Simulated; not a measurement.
Rocksalt KI, relaxed with r2SCAN: space group Fm-3m (No. 225), cubic; conventional cell a = 7.089 Å, 44.52 Å³ an atom. K has 6 I at 3.54 Å; I has 6 K at 3.54 Å. The primitive cell holds 2 atoms in 89.05 Å³. Non-magnetic throughout; all numbers are computed.

Computed values: Without spin-orbit coupling PBE's valence top is a threefold level at Γ and the gap is 3.944 eV; with it the level splits into four states above two, Δ₀ = 1.021 eV apart. HSE06 (4×4×4) gives a least gap of 4.94 eV, direct. In PBE's bands the lowest conduction level rises by 0.088 eV from Γ to the point 0.0886 1/Å along Γ–X; the direct gap at Γ is 3.94 eV. r2SCAN's ε∞ is 2.73.

**If the centre of gravity stays and the conduction band doesn't move, what gap follows with spin-orbit coupling?** The fourfold level rises by Δ₀/3 = 0.340 eV and the twofold one falls by 2Δ₀/3, so E_g ≈ 3.944 − 0.340 = 3.604 eV. The PBE+SOC run gives 3.624 eV, +0.021 eV from the estimate.

**At what wavelength does absorption set in by HSE06, excitons left aside?** λ = 1239.84 eV nm/E: 251 nm for the least gap. That lies in the ultraviolet, so by this gap the crystal is transparent to visible light.

**Estimate the electron mass at Γ from the rise of PBE's conduction level.** A parabola gives m*/mₑ = (ħ²/2mₑ) k²/ΔE = 3.810 × 0.0886²/0.088 = 0.340. The band flattens away from Γ; with E(1 + E/E_g) = ħ²k²/2m* the mass at the edge is 0.340/(1 + 0.088/3.94) = 0.332 (1/E_g is only a rough value for the bending). It is PBE's mass, and a gap that is too small makes it too light.

**What refractive index and reflectivity at normal incidence follow, below the gap and above the phonons?** n = √2.73 = 1.652; R = ((n − 1)/(n + 1))² = (0.652/2.652)² = 6.0 % a face.

Only the levels marked +SOC include spin-orbit coupling.

The meshes of the hybrids are coarse, so their gaps aren't converged to the digits shown.

Timing: 6 timed runs behind this (inputs of 2 atoms) took 2.4 to 88 s of wall time each (median 8.7 s), on 2 threads of Arm Neoverse V1. For example: PBE band structure, 2.4 s; PBE relaxation, 4.5 s; r2SCAN relaxation, 9.6 s; HSE06 single point, 36 s. Launch command: `dft run input.yaml --threads 2 --pin off --max-ram 2211MiB --backend cpu --events-out ev --progress --plain --runs-dir out`. This isn't a like-for-like benchmark. The hosts were shared, and the program was a development build.
